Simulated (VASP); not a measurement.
**Which phase of HfO2 is lowest?**

Wanted: relative energies and volumes of the phases of HfO2 at several levels. Phases are named by their space groups. The structure below is that of the P4_2/mnm phase.

Calculated with VASP 6.6.1; LDA; plane waves and PAW (Hf_sv_GW, O), in the first sound run; inputs show where later runs differ.

### 1. The starting structure

It takes space group P4_2/mnm (No. 136, tetragonal). Conventional cell: a = 4.814 Å, b = 4.814 Å, c = 3.205 Å, α = 90.00°, β = 90.00°, γ = 90.00°. Hf has 6 O at 2.08 Å nearest. O has 3 Hf at 2.08 Å nearest. Farther neighbours and most contacts between anions are not listed.

As a file:

```cif
data_structure
_symmetry_space_group_name_H-M 'P4_2/mnm'
_symmetry_Int_Tables_number 136
_cell_length_a 4.8135
_cell_length_b 4.8135
_cell_length_c 3.2054
_cell_angle_alpha 90.000
_cell_angle_beta 90.000
_cell_angle_gamma 90.000
_cell_volume 74.27
loop_
_atom_site_label
_atom_site_type_symbol
_atom_site_symmetry_multiplicity
_atom_site_Wyckoff_symbol
_atom_site_fract_x
_atom_site_fract_y
_atom_site_fract_z
_atom_site_occupancy
Hf1 Hf 2 a 0.00000 0.00000 0.00000 1
O1 O 4 f 0.19496 0.80504 0.50000 1
```

### 2. Relax the crystal, LDA

One member in full, the P4_2/mnm phase: cell and atoms relax with the symmetry of the start.

This step took 2 runs in a row; the last is shown.

Level: LDA; plane waves and PAW (Hf_sv_GW, O).

File INCAR:

```
SYSTEM = HfO2
PREC = Accurate
ENCUT = 520
EDIFF = 1E-07
NELM = 120
ISMEAR = 0
SIGMA = 0.02
LREAL = .FALSE.
ALGO = Normal
GGA = CA
NBANDS = 30
LASPH = .TRUE.
LORBIT = 11
LWAVE = .FALSE.
LCHARG = .FALSE.
KPAR = 4
IBRION = 2
NSW = 60
ISIF = 3
EDIFFG = -0.01
POTIM = 0.4
```

File POSCAR:

```
HfO2
1.0
    4.7912578797      0.0000000000      0.0000000000
    0.0000000000      4.7912578797      0.0000000000
    0.0000000000      0.0000000000      3.1907595321
Hf O
2 4
Direct
    0.0000000000      0.0000000000      0.0000000000
    0.5000000000      0.5000000000      0.5000000000
    0.1950859462      0.8049140538      0.5000000000
    0.3049140538      0.3049140538      0.0000000000
    0.6950859462      0.6950859462      0.0000000000
    0.8049140538      0.1950859462      0.5000000000
```

File KPOINTS:

```
Automatic mesh
0
Gamma
5 5 8
0 0 0
```

Potentials, in the order of the species: Hf_sv_GW and O (LDA family, release 64).

Launch:

```bash
mpirun -np 4 vasp_std
```

Log:

```text
[banner, memory and clock lines left out]
running    4 mpi-ranks, on    1 nodes
[...]
LDA part: xc-table for (Slater(with rela. corr.)+CA(PZ))
 , standard interpolation
 POSCAR, INCAR and KPOINTS ok, starting setup
[...]
entering main loop
       N       E                     dE             d eps       ncg     rms          rms(c)
DAV:   1     0.401050691004E+03    0.40105E+03   -0.28418E+04  1800   0.159E+03
DAV:   2    -0.586288766026E+02   -0.45968E+03   -0.44483E+03  2636   0.386E+02
DAV:   3    -0.842450308250E+02   -0.25616E+02   -0.25516E+02  2148   0.993E+01
DAV:   4    -0.845257401125E+02   -0.28071E+00   -0.28030E+00  2134   0.108E+01
[...]
DAV:  11    -0.713500791547E+02    0.45991E-03   -0.27605E-03  2308   0.259E-01    0.545E+00
DAV:  12    -0.713500198836E+02    0.59271E-04   -0.16230E-04  2116   0.682E-02    0.486E-02
DAV:  13    -0.713500020622E+02    0.17821E-04   -0.99559E-05  2070   0.475E-02    0.171E-01
   1 F= -.71350000E+02 E0= -.71350000E+02  d E =-.713500E+02
[...]
reached required accuracy - stopping structural energy minimisation
```

The job ended after 35 s (4 MPI ranks of Intel Xeon Platinum 8259CL at 2.50GHz (Skylake/Cascade Lake), shared host; peak memory 0.75 GiB; 85 s of CPU time).

Lines that name or quote the potential files are left out of all logs, and their timing lines are given in words.

Parts of OUTCAR (step 2):

```text
  Total        0.0172437      0.0172437      0.0158196      0.0000000      0.0000000      0.0000000
  in kB        0.3771796      0.3771796      0.3460284      0.0000000      0.0000000      0.0000000
  external PRESSURE =       0.3667959 kB  Pullay stress =       0.0000000 kB

 POSITION                                       TOTAL-FORCE (eV/Angst)
 -----------------------------------------------------------------------------------
      0.00000      0.00000      0.00000         0.000000      0.000000      0.000000
      2.39563      2.39563      1.59538         0.000000      0.000000      0.000000
      0.93471      3.85655      1.59538        -0.001013      0.001013      0.000000
      1.46092      1.46092      0.00000         0.001013      0.001013      0.000000
      3.33034      3.33034      0.00000        -0.001013     -0.001013     -0.000000
      3.85655      0.93471      1.59538         0.001013     -0.001013     -0.000000
 -----------------------------------------------------------------------------------
    total drift:                               -0.000000      0.000000     -0.000000

  FREE ENERGIE OF THE ION-ELECTRON SYSTEM (eV)
  ---------------------------------------------------
  free  energy   TOTEN  =       -71.3500003281 eV

  energy  without entropy=      -71.3500003281  energy(sigma->0) =      -71.35000033

 reached required accuracy - stopping structural energy minimisation

[... 3 further parts left out ...]
[key lines of the parts left out:]
E-fermi :   4.5923
```

This run gave:

* energy(sigma→0) of the program: -71.3500 eV
* stress, compression positive: xx, yy, zz 0.04, 0.04, 0.03 GPa
* volume: 73.248 Å³
* ionic steps: 1

### 3. Energy at another level, r2SCAN

The relaxed cell is held, and its energy is taken at another level.

Level: r2SCAN; plane waves and PAW (Hf_sv_GW, O).

File INCAR:

```
SYSTEM = HfO2
PREC = Accurate
ENCUT = 520
EDIFF = 1E-06
NELM = 100
ISMEAR = 0
SIGMA = 0.02
LREAL = .FALSE.
ALGO = Normal
METAGGA = R2SCAN
LASPH = .TRUE.
NBANDS = 30
LORBIT = 11
LWAVE = .FALSE.
LCHARG = .FALSE.
KPAR = 4
```

POSCAR is that of step 2.

KPOINTS is that of step 2.

Launch:

```bash
mpirun -np 4 vasp_std
```

Log:

```text
[banner, memory and clock lines left out]
running    4 mpi-ranks, on    1 nodes
[...]
|                                                                             |
|               ----> ADVICE to this user running VASP <----                  |
|                                                                             |
|     You enforced a specific xc type in the INCAR file but a different       |
|     [... a line on the potential file left out ...]
|     I HOPE YOU KNOW WHAT YOU ARE DOING!                                     |
|                                                                             |

 LDA part: xc-table for (None), standard interpolation
 POSCAR, INCAR and KPOINTS ok, starting setup
[...]
entering main loop
       N       E                     dE             d eps       ncg     rms          rms(c)
DAV:   1    -0.170204401003E+04   -0.17020E+04   -0.29387E+04  1800   0.164E+03
DAV:   2    -0.218124754229E+04   -0.47920E+03   -0.46433E+03  2632   0.403E+02
DAV:   3    -0.220685445260E+04   -0.25607E+02   -0.25504E+02  2142   0.101E+02
DAV:   4    -0.220707465830E+04   -0.22021E+00   -0.21969E+00  2140   0.100E+01
[...]
DAV:  15    -0.217947608991E+04   -0.14074E-05   -0.37436E-05  2004   0.375E-02    0.547E-02
DAV:  16    -0.217947608862E+04    0.12908E-05   -0.59719E-06  1842   0.140E-02    0.150E-02
DAV:  17    -0.217947608911E+04   -0.49522E-06   -0.10474E-06   984   0.567E-03
   1 F= -.21794761E+04 E0= -.21794761E+04  d E =-.261428-100
```

The job ended after 2.1 min (4 MPI ranks; peak memory 0.81 GiB).

OUTCAR, selected parts (step 3):

```text
  Total        2.6037999      2.6037999      3.3183821      0.0000000      0.0000000      0.0000000
  in kB       56.9541024     56.9541024     72.5844869      0.0000000      0.0000000      0.0000000
  external PRESSURE =      62.1642306 kB  Pullay stress =       0.0000000 kB

 POSITION                                       TOTAL-FORCE (eV/Angst)
 -----------------------------------------------------------------------------------
      0.00000      0.00000      0.00000         0.000000      0.000000     -0.000000
      2.39563      2.39563      1.59538         0.000000      0.000000     -0.000000
      0.93471      3.85655      1.59538         0.044128     -0.044128     -0.000000
      1.46092      1.46092      0.00000        -0.044128     -0.044128      0.000000
      3.33034      3.33034      0.00000         0.044128      0.044128     -0.000000
      3.85655      0.93471      1.59538        -0.044128      0.044128     -0.000000
 -----------------------------------------------------------------------------------
    total drift:                               -0.000000      0.000000     -0.000000

  FREE ENERGIE OF THE ION-ELECTRON SYSTEM (eV)
  ---------------------------------------------------
  free  energy   TOTEN  =     -2179.4760891137 eV

  energy  without entropy=    -2179.4760891137  energy(sigma->0) =    -2179.47608911

[... 2 parts as in an earlier step ...]

[... 1 further part left out ...]
[key lines of the parts left out:]
E-fermi :   4.7753
```

Read from the output:

| Item | Value |
| --- | --- |
| energy(sigma→0) of the program | -2179.4761 eV |
| stress, compression positive | xx, yy, zz 5.70, 5.70, 7.26 GPa |

The run ends at a pressure of 6.22 GPa, with forces up to 0.062 eV/Å.

### 4. Energy at another level, r2SCAN+rVV10

The relaxed cell is held, and its energy is taken at another level.

Level: r2SCAN with rVV10; plane waves and PAW (Hf_sv_GW, O).

INCAR: that of step 3 with these lines changed.

```diff
@@ -10,2 +10,6 @@
 METAGGA = R2SCAN
+LUSE_VDW = .TRUE.
+IVDW_NL = 2
+BPARAM = 11.95
+CPARAM = 0.0093
 LASPH = .TRUE.
```

POSCAR is that of step 3.

KPOINTS is that of step 3.

Launch:

```bash
mpirun -np 4 vasp_std
```

Log:

```text
[banner, memory and clock lines left out]
running    4 mpi-ranks, on    1 nodes
[...]
|                                                                             |
|               ----> ADVICE to this user running VASP <----                  |
|                                                                             |
|     You have switched on vdW-DFT.                                           |
|     This routine was written and supplied by Jiri Klimes. We recommend      |
|     that you carefully read and cite the following publications:            |
|       J. Klimes, D.R. Bowler, A. Michelides                                 |
|          J. Phys.: Cond Matt. 22 022201 (2010)                              |
|       J. Klimes, D.R. Bowler, A. Michelides                                 |
|          Phys. Rev. B. 83, 195131 (2011)                                    |
|     and references therein.                                                 |
|                                                                             |

 [... a notice as in an earlier step ...]

 LDA part: xc-table for (None), standard interpolation
 POSCAR, INCAR and KPOINTS ok, starting setup
[...]
entering main loop
       N       E                     dE             d eps       ncg     rms          rms(c)
Total rVV10 correction in eV:      1.4045999    58.8723078
Total rVV10 correction in eV:      1.4045999    58.8723078
Total rVV10 correction in eV:      1.4045999    58.8723078
Total rVV10 correction in eV:      1.4045999    58.8723078
DAV:   1    -0.170108682451E+04   -0.17011E+04   -0.29367E+04  1800   0.164E+03
DAV:   2    -0.217960961780E+04   -0.47852E+03   -0.46363E+03  2632   0.403E+02
DAV:   3    -0.220520478834E+04   -0.25595E+02   -0.25492E+02  2142   0.101E+02
DAV:   4    -0.220542464854E+04   -0.21986E+00   -0.21934E+00  2140   0.100E+01
DAV:   5    -0.220542789410E+04   -0.32456E-02   -0.32444E-02  2076   0.111E+00    0.619E+01
Total rVV10 correction in eV:      1.4994819    58.8723049
Total rVV10 correction in eV:      1.4994819    58.8723049
Total rVV10 correction in eV:      1.4994819    58.8723049
Total rVV10 correction in eV:      1.4994819    58.8723049
DAV:   6    -0.217726902465E+04    0.28159E+02   -0.38575E+01  2106   0.349E+01    0.449E+01
Total rVV10 correction in eV:      1.5232669    58.8723055
Total rVV10 correction in eV:      1.5232669    58.8723055
Total rVV10 correction in eV:      1.5232669    58.8723055
Total rVV10 correction in eV:      1.5232669    58.8723055
DAV:   7    -0.217792589665E+04   -0.65687E+00   -0.53531E+00  2306   0.125E+01    0.349E+01
Total rVV10 correction in eV:      1.5426862    58.8723056
Total rVV10 correction in eV:      1.5426862    58.8723056
Total rVV10 correction in eV:      1.5426862    58.8723056
Total rVV10 correction in eV:      1.5426862    58.8723056
DAV:   8    -0.217858667339E+04   -0.66078E+00   -0.60582E+00  1956   0.153E+01    0.351E+01
Total rVV10 correction in eV:      1.5367413    58.8723054
Total rVV10 correction in eV:      1.5367413    58.8723054
Total rVV10 correction in eV:      1.5367413    58.8723054
Total rVV10 correction in eV:      1.5367413    58.8723054
DAV:   9    -0.217795246862E+04    0.63420E+00   -0.39636E+00  1956   0.117E+01    0.767E+00
Total rVV10 correction in eV:      1.5370648    58.8723056
Total rVV10 correction in eV:      1.5370648    58.8723056
Total rVV10 correction in eV:      1.5370648    58.8723056
Total rVV10 correction in eV:      1.5370648    58.8723056
DAV:  10    -0.217794837682E+04    0.40918E-02   -0.60043E-02  2092   0.149E+00    0.476E+00
Total rVV10 correction in eV:      1.5361431    58.8723056
Total rVV10 correction in eV:      1.5361431    58.8723056
Total rVV10 correction in eV:      1.5361431    58.8723056
Total rVV10 correction in eV:      1.5361431    58.8723056
DAV:  11    -0.217794047453E+04    0.79023E-02   -0.14250E-02  1968   0.715E-01    0.281E+00
Total rVV10 correction in eV:      1.5359975    58.8723056
Total rVV10 correction in eV:      1.5359975    58.8723056
Total rVV10 correction in eV:      1.5359975    58.8723056
Total rVV10 correction in eV:      1.5359975    58.8723056
DAV:  12    -0.217793922262E+04    0.12519E-02   -0.56039E-03  2058   0.424E-01    0.272E-01
Total rVV10 correction in eV:      1.5349925    58.8723056
Total rVV10 correction in eV:      1.5349925    58.8723056
Total rVV10 correction in eV:      1.5349925    58.8723056
Total rVV10 correction in eV:      1.5349925    58.8723056
DAV:  13    -0.217793924670E+04   -0.24077E-04   -0.14359E-03  2070   0.187E-01    0.806E-02
Total rVV10 correction in eV:      1.5352242    58.8723056
Total rVV10 correction in eV:      1.5352242    58.8723056
Total rVV10 correction in eV:      1.5352242    58.8723056
Total rVV10 correction in eV:      1.5352242    58.8723056
DAV:  14    -0.217793912273E+04    0.12397E-03   -0.64080E-04  1986   0.140E-01    0.257E-02
Total rVV10 correction in eV:      1.5350802    58.8723056
Total rVV10 correction in eV:      1.5350802    58.8723056
Total rVV10 correction in eV:      1.5350802    58.8723056
Total rVV10 correction in eV:      1.5350802    58.8723056
DAV:  15    -0.217793912413E+04   -0.14016E-05   -0.37542E-05  1998   0.376E-02    0.576E-02
Total rVV10 correction in eV:      1.5351074    58.8723056
Total rVV10 correction in eV:      1.5351074    58.8723056
Total rVV10 correction in eV:      1.5351074    58.8723056
Total rVV10 correction in eV:      1.5351074    58.8723056
DAV:  16    -0.217793912303E+04    0.10988E-05   -0.55960E-06  1842   0.135E-02    0.167E-02
Total rVV10 correction in eV:      1.5350991    58.8723056
Total rVV10 correction in eV:      1.5350991    58.8723056
Total rVV10 correction in eV:      1.5350991    58.8723056
Total rVV10 correction in eV:      1.5350991    58.8723056
DAV:  17    -0.217793912359E+04   -0.55517E-06   -0.98915E-07  1002   0.550E-03
Total rVV10 correction in eV:      1.5350803    58.8723056
Total rVV10 correction in eV:      1.5350803    58.8723056
Total rVV10 correction in eV:      1.5350803    58.8723056
Total rVV10 correction in eV:      1.5350803    58.8723056
Total rVV10 correction in eV:      1.5350861    58.8723056
Total rVV10 correction in eV:      1.5350861    58.8723056
Total rVV10 correction in eV:      1.5350861    58.8723056
Total rVV10 correction in eV:      1.5350861    58.8723056
   1 F= -.21779391E+04 E0= -.21779391E+04  d E =-.109051E-69
```

Wall time 4 min (4 MPI ranks); peak memory 1.3 GiB; 11 min of CPU time.

Parts of OUTCAR (step 4):

```text
  LATTYP: Found a simple tetragonal cell.
 ALAT       =     4.7912578797
 C/A-ratio  =     0.6659544554

 Subroutine GETGRP returns: Found 16 space group operations
 (whereof  8 operations were pure point group operations)

The static configuration has the point symmetry D_2h.
 The point group associated with its full space group is D_4h.

 Found     30 irreducible k-points:

   dimension x,y,z NGX =    36 NGY =   36 NGZ =   24
   dimension x,y,z NGXF=    72 NGYF=   72 NGZF=   48

   ENCUT  =  520.0 eV  38.22 Ry    6.18 a.u.   8.91  8.91  5.93*2*pi/ulx,y,z

   NELECT =      48.0000    total number of electrons

 E-fermi :   4.7090

 k-point     1 :       0.0000    0.0000    0.0000
  band No.  band energies     occupation
    ...
     20       2.7976      2.00000
     21       3.7462      2.00000
     22       4.0102      2.00000
     23       4.0102      2.00000
     24       4.4630      2.00000
     25       9.0441      0.00000
     26       9.1586      0.00000
     27      10.3102      0.00000
     28      10.6996      0.00000
     29      10.6996      0.00000
    ...

 k-point     2 :       0.2000    0.0000    0.0000
  band No.  band energies     occupation
    ...
     20       2.7894      2.00000
     21       3.4170      2.00000
     22       3.5574      2.00000
     23       3.7544      2.00000
     24       4.3226      2.00000
     25       9.3088      0.00000
     26       9.3621      0.00000
     27      10.5568      0.00000
     28      10.8990      0.00000
     29      10.9288      0.00000
    ...

  Total        1.9535967      1.9535967      2.7549501      0.0000000      0.0000000      0.0000000
  in kB       42.7319132     42.7319132     60.2602807      0.0000000      0.0000000      0.0000000
  external PRESSURE =      48.5747024 kB  Pullay stress =       0.0000000 kB

 POSITION                                       TOTAL-FORCE (eV/Angst)
 -----------------------------------------------------------------------------------
      0.00000      0.00000      0.00000         0.000000     -0.000000     -0.000000
      2.39563      2.39563      1.59538         0.000000     -0.000000     -0.000000
      0.93471      3.85655      1.59538         0.050421     -0.050421     -0.000000
      1.46092      1.46092      0.00000        -0.050421     -0.050421     -0.000000
      3.33034      3.33034      0.00000         0.050421      0.050421      0.000000
      3.85655      0.93471      1.59538        -0.050421      0.050421      0.000000
 -----------------------------------------------------------------------------------
    total drift:                               -0.000000      0.000000     -0.000000

  FREE ENERGIE OF THE ION-ELECTRON SYSTEM (eV)
  ---------------------------------------------------
  free  energy   TOTEN  =     -2177.9391235863 eV

  energy  without entropy=    -2177.9391235863  energy(sigma->0) =    -2177.93912359

 total charge
# of ion       s       p       d       f       tot
--------------------------------------------------
    1        3.139   6.067   1.149   0.154  10.509
    2        3.139   6.067   1.149   0.154  10.509
    3        1.569   3.585   0.000   0.000   5.154
    4        1.569   3.585   0.000   0.000   5.154
    5        1.569   3.585   0.000   0.000   5.154
    6        1.569   3.585   0.000   0.000   5.154
--------------------------------------------------
tot         12.553  26.475   2.298   0.308  41.634

[... 2 parts as in an earlier step ...]

[... 7 further parts left out ...]
```

Numbers from this step:

| Quantity | Value |
| --- | --- |
| energy(sigma→0) of the program | -2177.9391 eV |
| stress, compression positive | xx, yy, zz 4.27, 4.27, 6.03 GPa |

The run ends at a pressure of 4.86 GPa, with forces up to 0.071 eV/Å.

[end of part 1 of 2]

[Lines on the potential files, build, host, timing and source positions are cut from VASP's logs without a mark.]

[Logs are printed without paths, hosts, clocks, repeated set-up lines and the standing remarks that a program may print on its own settings, such as how far it seeks lower states.]

[Hosts, paths, dates, database ids (printed as entryN), source tags and the programs' standing remarks are cut or masked in the printed files.]

[In band tables of VASP the shares of atoms and orbitals are scaled to a sum of 1 inside the atoms' spheres.]
